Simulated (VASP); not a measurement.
## SrSnO₃ (cubic perovskite), LDA single-point calculation: the unnamed code's output and VASP's

```xyz
5
Lattice="4.0599 0.0000 0.0000 0.0000 4.0599 0.0000 0.0000 0.0000 4.0599" Properties=species:S:1:pos:R:3 pbc="T T T"
Sr    0.0000    0.0000    0.0000
Sn    2.0300    2.0300    2.0300
O     2.0300    2.0300    0.0000
O     2.0300    0.0000    2.0300
O     0.0000    2.0300    2.0300
```

The unnamed code printed

```
SCF 1 converged in 7 iterations: F = -10993.529252 eV  dr2 = 5.20e-9
  greatest PAW one-centre occupation: 0.998 electrons in one spin orbital (limit 2), on the Sn atom at site 1 (counted from 0), in its partial waves of l = 2
NSCF: frozen V_eff on 4 k-points
SCF converged after 7 iterations
Free energy (F): -10993.529252 eV
Harris-Foulkes:  -10993.529252 eV  (|F-HF|=3.21e-9)
Internal energy: -10993.529252 eV  (E = F + TS)
E sigma→0 (E₀):  -10993.529252 eV
Fermi energy:    9.184318 eV
--- Per-component energies (eV) ---
  E_band       = -108.545296
  E_kinetic    = 960.661808
  E_local      = -2391.415473  (includes V_loc(G=0)·N_el)
  E_nonlocal   = 331.207866
  E_hartree    = 1029.206141
  E_xc         = -766.521517
  E_vxc        = -539.171676  (∫ρ·V_xc dr)
  E_paw        = -7045.929178  (= ΣΔE_a)
  E_vpaw       = -528.250227  (= ΣTr[D̂ρ^β])
  E_aug_tail   = 0.007470  (compensation charges beyond the density's cutoff)
  E_ewald      = -3111.756167
  E_core_change = 1.009798  (= ΣΔE_core)
  E_smearing   = -0.000000  (= −TS)
  E_closure    = -0.000000  (closes the sum)
  Σ components = -10993.529252   (vs F -10993.529252, Δ=0.00e0)
--- Forces (eV/Å), atoms counted from 1 ---
  atom   1  Sr    -0.00000000     0.00000000     0.00000000
  atom   2  Sn     0.00000000    -0.00000000    -0.00000000
  atom   3  O      0.00000000     0.00000000    -0.00000000
  atom   4  O      0.00000000    -0.00000000     0.00000000
  atom   5  O      0.00000000    -0.00000000    -0.00000000
  max |Σ_I F_I| component: 9.24e-29 eV/Å
--- Stress (GPa, compression-positive) ---
       -4.917716       0.000000       0.000000
        0.000000      -4.917716       0.000000
        0.000000       0.000000      -4.917716
  P = ⅓ Tr σ = -4.9177 GPa (-49.177 kbar)
--- Band table (eV; the first three rows and the last of 20) ---
  k-point 0: bands = ["-23.6315", "-11.3740", "-11.3740", "-10.4131", "-10.4131", "-10.4131", "-8.7415", "-5.6453", "-5.6453", "-5.6453", "-5.2054", "-5.2054", "4.1281", "4.1281", "4.1281", "8.0911", "8.0911", "8.0911", "8.3345", "8.3345", "8.3345", "10.4676", "14.2850", "14.2850", "14.8921", "16.3258"]
  k-point 1: bands = ["-23.6281", "-11.3728", "-11.2946", "-10.4194", "-10.4194", "-10.4129", "-8.6804", "-5.9268", "-5.6319", "-5.6319", "-5.2449", "-5.1987", "4.1618", "4.1618", "4.2174", "7.7196", "7.8954", "8.0084", "8.0084", "8.2680", "8.2680", "11.4673", "14.6623", "14.7057", "15.4463", "16.4039"]
  k-point 2: bands = ["-23.6211", "-11.3705", "-11.1352", "-10.4321", "-10.4321", "-10.4124", "-8.4315", "-6.6870", "-5.6049", "-5.6049", "-5.2339", "-5.1853", "4.2256", "4.2256", "4.4389", "6.8785", "7.5491", "7.8928", "7.8928", "8.1014", "8.1014", "13.3183", "15.4669", "15.5527", "16.5753", "16.9507"]
  k-point 19: bands = ["-23.5942", "-10.7298", "-10.7298", "-10.4661", "-10.4661", "-10.4661", "-7.2206", "-7.2206", "-7.2206", "-5.7912", "-5.7912", "-5.7912", "-0.0453", "6.6806", "6.6806", "6.6806", "8.5140", "8.5140", "9.1843", "9.1843", "9.1843", "14.6246", "14.6246", "14.6246", "17.8410", "18.2760"]
```

Each program uses its own PAW datasets. VASP's cell holds 42 valence electrons and the unnamed code's 42. LDA means the Perdew–Zunger form with relativistic exchange in VASP and the Perdew–Wang form in the unnamed code. The unnamed code's stress includes a Pulay correction; VASP's doesn't.

Q: What does VASP give for the same cell and level of theory?

A: gap between bands v and c 1.32 eV; least direct gap 2.18 eV; pressure -4.1 GPa.

From OUTCAR

```
k-points           NKPTS =     20   k-points in BZ     NKDIM =     20   number of bands    NBANDS=     29

   NELECT =      42.0000    total number of electrons

   dimension x,y,z NGX =    30 NGY =   30 NGZ =   30
   dimension x,y,z NGXF=    60 NGYF=   60 NGZF=   60

  energy-cutoff  :      520.00
  volume of cell :       66.92
      direct lattice vectors                 reciprocal lattice vectors
     4.059918114  0.000000000  0.000000000     0.246310387  0.000000000  0.000000000
     0.000000000  4.059918114  0.000000000     0.000000000  0.246310387  0.000000000
     0.000000000  0.000000000  4.059918114     0.000000000  0.000000000  0.246310387

 k-points in reciprocal lattice and weights: KPOINTS created by Atomic Simulation Env
   0.00000000  0.00000000  0.00000000       0.005
   0.16666667  0.00000000  0.00000000       0.028
   0.33333333  0.00000000  0.00000000       0.028
   0.50000000  0.00000000  0.00000000       0.014
   0.16666667  0.16666667  0.00000000       0.056
   0.33333333  0.16666667  0.00000000       0.111
   0.50000000  0.16666667  0.00000000       0.056
   0.33333333  0.33333333  0.00000000       0.056
   ...

 E-fermi :   4.4076

 k-point     1 :       0.0000    0.0000    0.0000
  band No.  band energies     occupation
      1     -28.5038      2.00000
      2     -16.2685      2.00000
      3     -16.2685      2.00000
      4     -15.3004      2.00000
      5     -15.3004      2.00000
      6     -15.3004      2.00000
      7     -13.6377      2.00000
      8     -10.5908      2.00000
      9     -10.5908      2.00000
     10     -10.5908      2.00000
     11     -10.0934      2.00000
     12     -10.0934      2.00000
     13      -0.7818      2.00000
     14      -0.7818      2.00000
     15      -0.7818      2.00000
     16       3.1916      2.00000
     17       3.1916      2.00000
     18       3.1916      2.00000
     19       3.4269      2.00000
     20       3.4269      2.00000
     21       3.4269      2.00000
     22       5.6089      0.00000
     23       9.3434      0.00000
     24       9.3434      0.00000
     25       9.9952      0.00000
     26      11.3759      0.00000
     27      11.3759      0.00000
     28      11.3759      0.00000
     29      17.3817      0.00000

 k-point     2 :       0.1667    0.0000    0.0000
  band No.  band energies     occupation
      1     -28.5002      2.00000
      2     -16.2674      2.00000
      3     -16.1888      2.00000
      4     -15.3067      2.00000
      5     -15.3067      2.00000
      6     -15.3002      2.00000
      7     -13.5776      2.00000
      8     -10.8457      2.00000
      9     -10.5774      2.00000
     10     -10.5774      2.00000
     11     -10.1602      2.00000
     12     -10.0867      2.00000
     13      -0.7491      2.00000
     14      -0.7491      2.00000
     15      -0.6880      2.00000
     16       2.8161      2.00000
     17       2.9907      2.00000
     18       3.1067      2.00000
     19       3.1067      2.00000
     20       3.3594      2.00000
     21       3.3594      2.00000
     22       6.5994      0.00000
     23       9.7243      0.00000
     24       9.7673      0.00000
     25      10.5495      0.00000
     26      11.4537      0.00000
     27      11.7176      0.00000
     28      11.7176      0.00000
     29      16.9226      0.00000

 k-point     3 :       0.3333    0.0000    0.0000
  band No.  band energies     occupation
      1     -28.4932      2.00000
      2     -16.2649      2.00000
      3     -16.0286      2.00000
      4     -15.3193      2.00000
      5     -15.3193      2.00000
      6     -15.2997      2.00000
      7     -13.3310      2.00000
      8     -11.5879      2.00000
      9     -10.5505      2.00000
     10     -10.5505      2.00000
     11     -10.1675      2.00000
     12     -10.0726      2.00000
     13      -0.6866      2.00000
     14      -0.6866      2.00000
     15      -0.4566      2.00000
     16       1.9733      2.00000
     17       2.6381      2.00000
     18       2.9888      2.00000
     19       2.9888      2.00000
     20       3.1931      2.00000
     21       3.1931      2.00000
     22       8.4452      0.00000
     23      10.5382      0.00000
     24      10.6177      0.00000
     25      11.6241      0.00000
     26      12.0571      0.00000
     27      12.4289      0.00000
     28      12.4289      0.00000
     29      15.6555      0.00000

 ...

  Total       -1.6983041     -1.6983041     -1.6983041      0.0000000      0.0000000     -0.0000000
  in kB      -40.6606411    -40.6606411    -40.6606411      0.0000000      0.0000000     -0.0000000
  external PRESSURE =     -40.6606411 kB  Pullay stress =       0.0000000 kB

 POSITION                                       TOTAL-FORCE (eV/Angst)
 -----------------------------------------------------------------------------------
      0.00000      0.00000      0.00000         0.000000      0.000000      0.000000
      2.02996      2.02996      2.02996         0.000000      0.000000      0.000000
      2.02996      2.02996      0.00000         0.000000      0.000000      0.000000
      2.02996      0.00000      2.02996         0.000000      0.000000      0.000000
      0.00000      2.02996      2.02996         0.000000      0.000000      0.000000
 -----------------------------------------------------------------------------------
    total drift:                                0.000000      0.000000     -0.000000

  FREE ENERGIE OF THE ION-ELECTRON SYSTEM (eV)
  ---------------------------------------------------
  free  energy   TOTEN  =       -35.0660100160 eV

  energy  without entropy=      -35.0660100160  energy(sigma->0) =      -35.06601002
```

Cost: the LDA single point behind this (5 atoms in its input) took 32 s on one MPI rank of Intel Xeon Platinum 8488C. Launch command: `mpirun -np 1 vasp_std`. The host was shared, so the time is rough.
